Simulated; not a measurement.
SnO, SnS, SnSe, SnTe: one prototype (zincblende), with O, S, Se, Te on the same site. Each was relaxed with r2SCAN, and the gaps are read on those cells (d direct, i indirect). Computed values alone, no measurements; non-magnetic cells, some hypothetical.

```json
{"compound": "SnS", "a (Å)": "6.480", "gap, PBE (eV)": "0.10 i (W → X)", "gap, r2SCAN (eV)": "0.14 i (W → X)", "gap, HSE06 (eV)": "0.47 i (W → X)"}
{"compound": "SnSe", "a (Å)": "6.728", "gap, PBE (eV)": "none (overlap 0.02)", "gap, r2SCAN (eV)": "0.05 i (W → X)", "gap, HSE06 (eV)": "0.30 i (W → X)"}
{"compound": "SnTe", "a (Å)": "7.168", "gap, PBE (eV)": "0.02 i (W → X)", "gap, r2SCAN (eV)": "0.08 i (W → X)", "gap, HSE06 (eV)": "0.31 i (W → X)"}
```

Question: Fill in the row for SnO.

Answer:
```
compound  a (Å)        gap, PBE (eV)     gap, r2SCAN (eV)  gap, HSE06 (eV)
     SnO  5.416  none (overlap 0.19)  none (overlap 0.19)                –
```
Sn is surrounded by 4 O at 2.35 Å; O is surrounded by 4 Sn at 2.35 Å.

Spin-orbit coupling is left out, which matters wherever the heavy atoms make up the band edges.

Where bands overlap the cell is a metal at that level, and these k meshes limit energies, forces and stress. Overlaps of a few tenths of an eV in semilocal functionals can be an artefact that a hybrid or GW lifts.

The meshes of the hybrids are coarse, so their gaps aren't converged to the digits shown.

Time and hardware: 19 timed runs behind this (inputs of 2 atoms) took 2.6 to 62 s of wall time each (median 8.2 s), on 2 threads of various Arm Neoverse processors. For example: PBE band structure (4 runs), 2.6 to 4.4 s each; HSE06 single point (3 runs), 42 to 62 s each. Each time covers all that its run computed. The hosts were shared, so the times are rough. The program was a development build.
